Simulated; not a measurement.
Consider a crystal of Zn4SeO3 in space group P6_3mc (No. 186), with Zn on 2b and 6c; Se on 2b; O on 6c. This trial cell of Zn4SeO3 was written down by chemical analogy.

The calculation used DFT PBE, scalar-relativistic, plane waves, PAW. Cutoff 420 eV, Γ-centred mesh, Gaussian smearing, no spin polarisation.

Formation energies are uncorrected and refer to the elements' standard structures at the same level (O₂ as a molecule).

Question: Which cell and coordinates does it relax to?

Answer:

Space group P6_3mc (No. 186). a = 6.936 Å, b = 6.936 Å, c = 5.606 Å, α = 90.00°, β = 90.00°, γ = 120.00°
```json
{"atom": "Zn", "site": "2b", "symmetry": "3m.", "x": "0.3333", "y": "0.6667", "z": "0.4489"}
{"atom": "Zn", "site": "6c", "symmetry": ".m.", "x": "0.2946", "y": "0.1473", "z": "0.3590"}
{"atom": "Se", "site": "2b", "symmetry": "3m.", "x": "0.6667", "y": "0.3333", "z": "0.5106"}
{"atom": "O", "site": "6c", "symmetry": ".m.", "x": "0.1602", "y": "0.3203", "z": "0.5029"}
```

Around Zn on a site of symmetry 3m lie 3 O at 2.10 Å and 1 Se at 2.46 Å; around Zn on a site of symmetry m lie 3 O at 2.00–2.02 Å and 1 Se at 2.39 Å; around Se lie 4 Zn at 2.39–2.46 Å; O is surrounded by 4 Zn at 2.00–2.10 Å. Another local minimum with the same sites may exist.

Question: And its energy and gap?

Answer: The energy over the elements is −1.156 eV/atom and the gap on the 6×6×6 mesh of the 16-atom cell is 0.59 eV. Whether it is stable depends on the other phases of the system, which aren't compared here.

The last run used Gaussian smearing of 0.02 eV. Kohn–Sham gaps at this level usually fall short of measured ones. The reference form of Se is held partly by dispersion forces, which this level lacks. A later test with randomly moved atoms came back to the same energy, though modes that don't fit the test's cell weren't probed.

Timing: 3 of the runs behind this (PBE cell relaxation; inputs of 16 atoms) needed 61 s to 10 min of wall time each, on one thread of Intel Xeon at 2.5 GHz (Skylake/Cascade Lake). Launch command: `dft run input.yaml --threads 1 --pin off --max-ram 2560MiB --backend cpu --events-out ev --progress --plain --runs-dir out`. The hosts were shared, and the program was a development build.
